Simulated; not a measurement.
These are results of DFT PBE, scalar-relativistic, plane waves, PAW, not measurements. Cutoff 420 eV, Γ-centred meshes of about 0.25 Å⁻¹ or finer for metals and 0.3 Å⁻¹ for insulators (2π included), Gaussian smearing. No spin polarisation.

These are static total energies at zero pressure.

Two relaxed structures of WS3:

A.

```cif
data_structure
_symmetry_space_group_name_H-M 'Cmmm'
_symmetry_Int_Tables_number 65
_cell_length_a 4.6620
_cell_length_b 9.2303
_cell_length_c 3.3283
_cell_angle_alpha 90.000
_cell_angle_beta 90.000
_cell_angle_gamma 90.000
_cell_volume 143.22
loop_
_atom_site_label
_atom_site_type_symbol
_atom_site_symmetry_multiplicity
_atom_site_Wyckoff_symbol
_atom_site_fract_x
_atom_site_fract_y
_atom_site_fract_z
_atom_site_occupancy
W1 W 2 b 0.50000 0.00000 0.00000 1
S1 S 4 j 0.00000 0.30810 0.50000 1
S2 S 2 a 0.00000 0.00000 0.00000 1
```

B.

```cif
data_structure
_symmetry_space_group_name_H-M 'Pmmn:1'
_symmetry_Int_Tables_number 59
_cell_length_a 3.0350
_cell_length_b 7.7988
_cell_length_c 10.4830
_cell_angle_alpha 90.000
_cell_angle_beta 90.000
_cell_angle_gamma 90.000
_cell_volume 248.13
loop_
_atom_site_label
_atom_site_type_symbol
_atom_site_symmetry_multiplicity
_atom_site_Wyckoff_symbol
_atom_site_fract_x
_atom_site_fract_y
_atom_site_fract_z
_atom_site_occupancy
W1 W 2 b 0.00000 0.50000 0.24161 1
S1 S 4 e 0.00000 0.21405 0.69302 1
S2 S 2 b 0.00000 0.50000 0.03550 1
```

Task: Which form is favoured at zero pressure, and by what margin per atom?

Result: B is lower, by 168 meV/atom. A has space group Cmmm (No. 65), 17.9 Å³/atom and no gap on its mesh; B has space group Pmmn (No. 59), 31.0 Å³/atom and a gap of 0.92 eV. Counting S atoms around W (those within 1.25 times the shortest such distance or 1.15 times the sum of covalent radii; a plus sign parts nearer from farther groups), A has W 6 and B has W 1+4. In A, around W lie 6 S at 2.33–2.43 Å; S on a site of symmetry m2m has 2 W at 2.43 Å and 2 S at 2.57 Å; S on a site of symmetry mmm is surrounded by 2 W at 2.33 Å. In B, W has 1 S at 2.16 Å and 4 S at 2.36 Å; S on a site of symmetry m has 2 W at 2.36 Å; S on a site of symmetry mm2 is surrounded by 1 W at 2.16 Å. Both come from trial cells of a structure search, whose lowest cell (P6_3, 31.1 Å³/atom) lies 12 meV/atom below the lower of the two.

Weakly bound directions are ill-defined at this level, which has no dispersion term (Pmmn), and this can change margins and order among such cells. Spin–orbit coupling, which can matter for W, is left out. Kohn–Sham gaps at this level usually fall short of measured ones. With atoms moved at random, B came back. A had no clear such test and can be a saddle point. Some structure types and database cells were kept out of the candidates from the start, so a known form may be missing.

Cost: 3 of the runs behind this (PBE cell relaxation; inputs of 4 to 8 atoms) needed 41 s to 14 min of wall time each, on one thread of Arm Neoverse V1. Launch command: `dft run input.yaml --threads 1 --pin off --max-ram 2560MiB --backend cpu --events-out ev --progress --plain --runs-dir out`. The hosts were shared, so the times are rough. The program was a development build.
